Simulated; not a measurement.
# Notes on CaMgAg

```yaml
crystal:
  lattice:
    - [7.64222, -0.14385, -0.06972]
    - [-0.08519, 4.49998, -0.03314]
    - [-0.07755, -0.06224, 8.43121]
  atoms:
    - { symbol: Ca, position: [0.04649, 0.25207, 0.70179] }
    - { symbol: Ca, position: [0.47962, 0.70056, 0.24078] }
    - { symbol: Ca, position: [0.56249, 0.14364, 0.82444] }
    - { symbol: Ca, position: [0.97435, 0.79801, 0.31629] }
    - { symbol: Ag, position: [0.25594, 0.22778, 0.38830] }
    - { symbol: Ag, position: [0.27647, 0.74826, 0.87161] }
    - { symbol: Ag, position: [0.75875, 0.27456, 0.11473] }
    - { symbol: Ag, position: [0.70646, 0.77379, 0.63243] }
    - { symbol: Mg, position: [0.19642, 0.25301, 0.07837] }
    - { symbol: Mg, position: [0.34227, 0.74872, 0.56485] }
    - { symbol: Mg, position: [0.62708, 0.24417, 0.46580] }
    - { symbol: Mg, position: [0.87297, 0.73769, 0.90180] }
```

Level: r2SCAN, no spin polarisation; 500 eV; 3×4×2 (shifted by 0.5, 0, 0.5 steps) mesh; gaussian occupations (width 0.0611 eV); the program, fixed geometry.

- Charges: Bader charges in e: Ca +1.28 to +1.34, Mg +1.03 to +1.24, Ag -2.66 to -2.04. In the mean Ca gives up most and Ag takes most.
- Formation energy: -0.11 eV an atom against the elements' usual phases (free molecules for gases, crystals otherwise, with no correction for O₂ or N₂), so it is bound against them; other compounds may still compete. Relaxing would lower it.
- Forces: The largest is on Ca3: 2.43 eV/Å, components (-0.85, 1.99, 1.10). It makes 165° with the line to a nearest neighbour, Ag8 at 2.59 Å, pointing away from it.
- Electronic structure: It is a metal, with about 4.6 states/eV a cell as the mean within 0.25 eV of the Fermi level.
- Stress: The pressure is 3.6 GPa (compression positive), so with the atoms held at these fractions the cell would first expand; the forces are large, so a full relaxation may end otherwise. The principal stresses 1.3, 3.6, 5.9 GPa differ, so its shape would change too.
- Contacts: Ag–Mg at 2.59 Å: least valence density 0.21 e/Å³ and ELF 0.12 there. Ca–Ag at 2.59 Å: least valence density 0.27 e/Å³ and ELF 0.11 there. Ca–Mg at 2.95 Å: least valence density 0.10 e/Å³ and ELF 0.16 there. These are pseudo-fields; inside the PAW spheres they differ from the all-electron ones.

Origin: a cell with some sites substituted, so it need not be a known compound. Caveats: the k mesh is coarse if the cell is a metal; atoms or cell far from equilibrium.

Cost: the run behind this (12 atoms in its input) took 81 s of wall time on 2 threads (processor not recorded). The program was a development build.
